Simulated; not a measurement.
**Li started in the widest void in rocksalt MgO, 65 atoms, charge +1**

All numbers come from an electronic-structure code (PAW, plane waves, no spin–orbit coupling) at the single k point (¼, ¼, ¼) without its symmetry partners. The atoms were relaxed with PBEsol in a fixed cell; other functionals are single points on those atoms unless said otherwise. The valence top and gap of the host come from its small cell on a dense mesh, with the band extrema sought between the mesh points, lined up by the mean potential, PBEsol gap 4.62 eV, HSE06 gap 6.46 eV. The charge correction uses an assumed dielectric constant of 9.8.

Relaxed structure:

```
O Mg Li
1.0
     8.42881    0.00000    0.00000
     0.00000    8.42881    0.00000
     0.00000    0.00000    8.42881
O Mg Li
32 32 1
Direct
  0.25080 0.00059 0.00025
  0.24925 0.99721 0.50067
  0.24926 0.50100 0.99688
  0.25319 0.49699 0.49665
  0.75039 0.99985 0.99954
  0.74966 0.00061 0.49916
  0.74967 0.49950 0.00028
  0.75308 0.50102 0.50069
  0.00101 0.25037 0.00024
  0.99760 0.24881 0.50069
  0.00030 0.74996 0.99954
  0.00103 0.74926 0.49918
  0.50144 0.24883 0.99688
  0.49741 0.25280 0.49661
  0.49993 0.74925 0.00027
  0.50143 0.75264 0.50069
  0.00101 0.00057 0.25006
  0.00028 0.99986 0.74964
  0.99763 0.50100 0.24849
  0.00103 0.49950 0.74892
  0.50142 0.99720 0.24849
  0.49993 0.00061 0.74892
  0.49740 0.49697 0.25248
  0.50143 0.50101 0.75230
  0.25325 0.25282 0.25248
  0.24926 0.24883 0.75229
  0.24926 0.75263 0.24850
  0.25081 0.74925 0.74890
  0.75306 0.24883 0.24849
  0.74965 0.25038 0.74891
  0.74966 0.74924 0.25006
  0.75039 0.74996 0.74964
  0.00022 0.99979 0.99946
  0.99745 0.99702 0.50014
  0.99746 0.50045 0.99671
  0.00037 0.50003 0.49970
  0.50089 0.99704 0.99671
  0.50045 0.99997 0.49970
  0.50045 0.50002 0.99962
  0.51727 0.51681 0.51646
  0.25022 0.24980 0.99963
  0.23348 0.23311 0.51638
  0.24980 0.75281 0.99670
  0.25023 0.74986 0.49971
  0.75322 0.24937 0.99671
  0.75029 0.24981 0.49971
  0.75048 0.75005 0.99948
  0.75327 0.75284 0.50016
  0.25022 0.99994 0.24948
  0.24979 0.99704 0.75246
  0.23352 0.51672 0.23275
  0.25022 0.50005 0.74954
  0.75322 0.99703 0.24905
  0.75047 0.99982 0.74972
  0.75031 0.50003 0.24947
  0.75327 0.50047 0.75252
  0.00037 0.24979 0.24947
  0.99746 0.24938 0.75248
  0.99745 0.75279 0.24905
  0.00022 0.75004 0.74972
  0.51713 0.23311 0.23279
  0.50045 0.24982 0.74955
  0.50047 0.74987 0.24947
  0.50090 0.75282 0.75251
  0.37534 0.37496 0.37462
```

Chemical potentials μ are those of reference phases of the elements at zero temperature by the same functional (the usual solids, diamond for C, grey Sn, and the molecules H2, N2, O2, F2, Cl2, Br2 and S8).

```csv
functional,E(defect) − E(host) − Σ nμ + q·E_VBM (eV),monopole (eV),alignment (eV),formation energy at E_F = VBM (eV),moment (μB),"wall time, shared host"
PBEsol,-0.59,0.25,0.04,-0.30,0 (no spin),34 s on 8 threads of Neoverse-V1 (relaxation)
```

**Question.** Estimate the formation energy and moment that HSE06 gives on these atoms.

**Answer.** -1.38 eV at E_F = VBM (-1.67 eV before the monopole term 0.25 eV and the alignment 0.04 eV), moment 0 (no spin).

**Question.** How does the monopole term follow by hand for this cubic cell?

**Answer.** q²·α·e²/(4πε₀)/(2εL) with the Madelung constant α = 2.837 and e²/4πε₀ = 14.40 eV·Å: 1 × 2.837 × 14.40 / (2 × 9.8 × 8.429) = 0.25 eV.

HSE06 one-electron levels near the gap (the ten most localised at most), from the host's valence top, not corrected for the charge's images:

```tsv
level (eV)	spin	filling	atoms sharing it	element of the atom with most weight
-0.09	both	2.00	34.2	spread
-0.09	both	2.00	34.2	spread
```

All elements are taken at their own reference at once; growth conditions shift these energies, within the limits that competing phases set.

One k point and a cell of this size can leave errors of several tenths of an eV in such numbers.
